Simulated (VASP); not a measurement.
A run of VASP 6.6.1 is set up as follows.

INCAR

```
SYSTEM = ZnS
PREC = Accurate ; ENCUT = 520
EDIFF = 1E-6 ; ISMEAR = 0
SIGMA = 0.02 ; LREAL = .FALSE.
LASPH = .TRUE. ; NELM = 80
ALGO = Normal ; ISIF = 2
LWAVE = .FALSE. ; LCHARG = .FALSE.
LDIPOL = .TRUE. ; IDIPOL = 3
DIPOL = 0.5 0.5 0.500 ; GGA = PE
IVDW = 12 ; NBANDS = 16
```

Contents of KPOINTS:

```
Automatic mesh
0
G
  9 9 1
  0 0 0
```

Contents of POSCAR:

```
ZnS
1.0
    3.8523177439      0.0000000000      0.0000000000
   -1.9261588720      3.3362050297      0.0000000000
    0.0000000000      0.0000000000     28.0000000000
Zn S
1 1
Direct
    0.3333333333      0.6666666667      0.5081071429
    0.6666666667      0.3333333333      0.4918928571
```

Potentials or basis: VASP PAW PBE potentials, release 64 (Zn, S).

Command:

```console
$ cat potpaw_PBE.64/Zn/POTCAR potpaw_PBE.64/S/POTCAR > POTCAR
$ mpirun -np 1 vasp_std > vasp.out
```

**Question.** What does it give for the largest force?

**Answer.** 0.470 eV/Å.

**Question.** Estimate the band gap on the k mesh.

**Answer.** 2.52 eV, direct.

**Question.** What does it give for the dispersion energy per atom?

**Answer.** -0.130 eV.

Forces on the atoms (eV/Å):
```
Zn   0.000  0.000 -0.470
S    0.000  0.000  0.470
```

A hybrid or GW would open this gap; PBE tends to underestimate it.

The PBE+D3(BJ) single point behind this (2 atoms in its input) took 84 s (wall time) on one MPI rank of Intel Xeon Platinum 8488C (Sapphire Rapids). The host was shared with other jobs, which can slow a run.
